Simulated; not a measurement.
**¹⁷O NMR of the central transition in In2O3 under strain**

Cell: a COD entry, relaxed with PBE at fixed cell and then changed (z stretched by 1 %, ions relaxed).

```cif
data_structure
_symmetry_space_group_name_H-M 'P 1'
_symmetry_Int_Tables_number 1
_cell_length_a 5.8223
_cell_length_b 5.8223
_cell_length_c 5.8223
_cell_angle_alpha 56.225
_cell_angle_beta 56.225
_cell_angle_gamma 56.225
_cell_volume 127.37
loop_
_atom_site_label
_atom_site_type_symbol
_atom_site_fract_x
_atom_site_fract_y
_atom_site_fract_z
_atom_site_occupancy
In1 In 0.35726 0.35726 0.35726 1
In2 In 0.14274 0.14274 0.14274 1
In3 In 0.64274 0.64274 0.64274 1
In4 In 0.85726 0.85726 0.85726 1
O5 O 0.54619 0.95381 0.25000 1
O6 O 0.25000 0.54619 0.95381 1
O7 O 0.95381 0.25000 0.54619 1
O8 O 0.45381 0.04619 0.75000 1
O9 O 0.75000 0.45381 0.04619 1
O10 O 0.04619 0.75000 0.45381 1
```

Atom numbers follow the list; atoms alike are taken as one site, whose name carries the number of the first.

Computed with an electronic-structure code: DFT, PBE, plane waves and PAW, scalar-relativistic, 420 eV cutoff, Γ-centred 7×7×7 k-points, Fermi–Dirac smearing 0.02 eV.

¹⁷O has I = 5/2 and Q = -25.58 mb (Pyykkö 2018); at 9.4 T its Larmor frequency is ν₀ = 54.3 MHz. Only the quadrupole interaction is simulated: positions count from each site's isotropic chemical shift, and J coupling is left out, as are shift anisotropy and dipolar coupling, which fast spinning averages.

**Question.** What does the ¹⁷O spectrum (fast magic-angle spinning) show for each site?

**Answer.** 

| site | first shell | C_Q (MHz) | η | P_Q (MHz) | δ_QIS (ppm) | breadth (kHz) |
| --- | --- | --- | --- | --- | --- | --- |
| O | 4 In at 2.13–2.26 Å | 2.77 | 0.61 | 2.93 | -17.5 | 2.20 |

δ_QIS = −(ν_Q²/30ν₀²)[I(I+1) − 3/4](1 + η²/3) × 10⁶ ppm with ν_Q = 3|C_Q|/[2I(2I−1)]; it falls as 1/B₀² in ppm, and the breadth as 1/B₀ in kHz.

Without spin–orbit coupling (the program notes it for In) the gradients can shift by some per cent, and by up to a factor of two, as the program warns. At this changed cell the PBE pressure is 7 GPa.

The run behind this (10 atoms in its input) took 15 s of wall time on 4 threads of Arm Neoverse V2, with a peak memory of 0.65 GiB. The command was `dft run input.yaml --threads 4 --pin off --max-ram 8192MiB --backend cpu --events-out ev --progress --plain --runs-dir out`. The host was shared, and the program was a development build.
